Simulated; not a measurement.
All numbers below come from DFT PBE, scalar-relativistic, plane waves, PAW. Settings: cutoff 420 eV, Γ-centred meshes spaced at most about 0.3 Å⁻¹, and about 0.25 Å⁻¹ or finer for metals (2π included), Gaussian smearing. No spin polarisation.

Each guess is relaxed in cell and atoms at zero pressure, on a coarse mesh first where it starts far from rest and then on a converged one. The steps can't lower the symmetry of the start, but it can rise. Energies are static (0 K, no zero-point motion).

Two unrelaxed guesses for GaTe3S:

A.

```xyz
5
Lattice="4.8072 0.0000 0.0000 0.0000 4.8072 0.0000 0.0000 0.0000 5.9081" Properties=species:S:1:pos:R:3 pbc="T T T"
Ga    0.0000    0.0000    0.0000
Te    2.4036    0.0000    5.2027
Te    0.0000    2.4036    5.2027
Te    0.0000    0.0000    2.1151
S     2.4036    2.4036    3.3724
```

B.

```xyz
5
Lattice="4.9059 0.0000 0.0000 0.0000 4.9059 0.0000 0.0000 0.0000 4.9059" Properties=species:S:1:pos:R:3 pbc="T T T"
Ga    2.4530    2.4530    2.4530
Te    2.4530    2.4530    0.0000
Te    0.0000    2.4530    2.4530
Te    2.4530    0.0000    2.4530
S     0.0000    0.0000    0.0000
```

Problem. Which guess leads to the lower structure, and by how much?

Solution. A ends lower, by 0.59 eV/atom. A: P4mm at 27.3 Å³/atom → P4mm at 34.2 Å³/atom; B: Pm-3m at 23.6 Å³/atom → Pm-3m at 30.2 Å³/atom. Counting Ga or Te atoms around S (for each partner element, those within 1.25 times its shortest distance or 1.15 times the sum of covalent radii, where it is the nearest in units of that sum or under 1.3; the shortest distance is added where it exceeds 1.18 times the sum of covalent radii), the end of A has S 4 and the end of B has S 12 from 3.8 Å. End of A. Conventional cell: a = 5.337 Å, c = 6.012 Å. Around Ga lie 1 Te at 2.62 Å and 4 Te at 2.92 Å; Te on a site of symmetry 2mm has 2 S at 2.71 Å and 2 Ga at 2.92 Å; S has 4 Te at 2.71 Å; 1 more site not described. End of B. Conventional cell: a = 5.324 Å. Ga has 6 Te at 2.66 Å; Te has 2 Ga at 2.66 Å, 4 S at 3.76 Å and 8 Te at 3.76 Å; S is surrounded by 12 Te at 3.76 Å (long against the sum of covalent radii).

Ends held by symmetry can be saddle points. Even the lowest of the cells shown lies +0.14 eV/atom against the elements. Spin–orbit coupling, which can matter for Te, is left out. In P4mm, Pm-3m an odd number of electrons in the primitive cell allows no gap without spin; a larger cell or a magnetic state could open one. S stands nearly free of neighbours here, and without spin polarisation the energy of such atoms comes out too high. Some candidate types were left out of the draw beforehand, so a known form may be missing.
